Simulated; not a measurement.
Relaxed free-standing sheet of SnSO (a trial structure of the 1T type):

```
CELL_PARAMETERS angstrom
3.44003 0.00000 0.00000
-1.72001 2.97915 0.00000
0.00000 0.00000 32.00000
ATOMIC_POSITIONS crystal
Sn 0.00000 0.00000 0.50615
O 0.33333 0.66667 0.53586
S 0.66667 0.33333 0.45799
```

All numbers below come from DFT PBE+D3(BJ), scalar-relativistic, plane waves, PAW. Cutoff 420 eV; k points 9×9×1 on the computed 3-atom cell (Γ-centred); Gaussian smearing, width 0.02 eV; no spin polarisation. The sheet is isolated along c (Coulomb cut-off).

(1) What do its bands look like near the Fermi level?

## Answers

(1) Path Γ–M–K–Γ, 16 steps a segment, one row in 4; levels in eV from the Fermi level, bands counted among those of the PAW valence electrons:

```tsv
k (1/Å)	point	band 11	band 12	band 13	band 14	band 15	band 16
0.000	Γ	-2.12	-0.42	-0.42	0.42	4.24	5.47
0.264		-2.01	-1.35	-0.56	1.00	4.62	5.58
0.527		-2.67	-1.82	-0.84	1.82	4.09	6.07
0.791		-3.02	-1.71	-1.06	1.68	4.28	6.08
1.054	M	-2.97	-1.67	-1.14	1.40	4.47	6.28
1.207		-3.01	-1.63	-1.40	1.61	4.83	6.27
1.359		-3.27	-1.80	-1.56	2.04	5.54	6.23
1.511		-3.79	-1.95	-1.51	2.40	5.65	6.44
1.663	K	-4.17	-1.96	-1.50	2.51	5.56	6.54
1.968		-3.34	-2.04	-1.49	2.36	5.44	6.26
2.272		-2.56	-1.88	-1.34	2.10	4.61	6.07
2.577		-1.98	-1.51	-0.68	1.15	4.69	5.58
2.881	Γ	-2.12	-0.42	-0.42	0.42	4.24	5.47
```

Band gap: 0.83 eV.

Timing: the PBE+D3(BJ) single point behind this (3 atoms in its input) needed 35 s (wall time) on one thread (processor not recorded). Launch command: `dft run input.yaml --threads 1 --pin off --max-ram 3072MiB --backend cpu --events-out ev --progress --plain --runs-dir out`. The program was a development build.
